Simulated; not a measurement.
Here is a calculation.

The input input.yaml:

```yaml
crystal:
  lattice:
    - [0.0, 3.04618809, 3.04618809]
    - [3.04618809, 0.0, 3.04618809]
    - [3.04618809, 3.04618809, 0.0]
  atoms:
    - { symbol: Gd, position: [0.0, 0.0, 0.0], spin: -7.83 }
    - { symbol: S, position: [0.25, 0.25, 0.25] }
hamiltonian:
  xc: pbesol
  pseudopotentials: { kind: paw }
  hubbard: { sites: [{ species: Gd, l: f, u_eff: 2.0 }] }
magnetization:
  spin_polarized: true
kpoints:
  mp_grid: { grid: [5, 5, 5] }
scf:
  occupations: { method: gaussian, width: 0.05 }
output:
  forces: true
  stress: true
  eigenvalues: true
  write_density: true
  write_potential: true
  elf: true
  volumetric_format: npy
```

Potentials or basis: built-in PAW.

The run is started by

```console
$ dft run input.yaml --threads 2 --pin off --max-ram 5632MiB --backend cpu --events-out ev --progress --plain --runs-dir out
```

(1) What does it give for the net moment?

(2) Predict the absolute moment.

Answers

(1) -7.55 μB per cell.

(2) 7.62 μB per cell.

Caveat: the magnetic or orbital state may not be the lowest; spin-orbit coupling is left out, which moves the levels of the heavy elements; a cell with one magnetic atom can't hold antiferromagnetic order, which such compounds often take.

Cost: a run of the PBEsol+U single point behind this (2 atoms in its input) needed 16 s of wall time on 2 threads of Arm Neoverse N1, with a peak memory of 0.38 GiB. The host was shared with other jobs. The program was a development build.
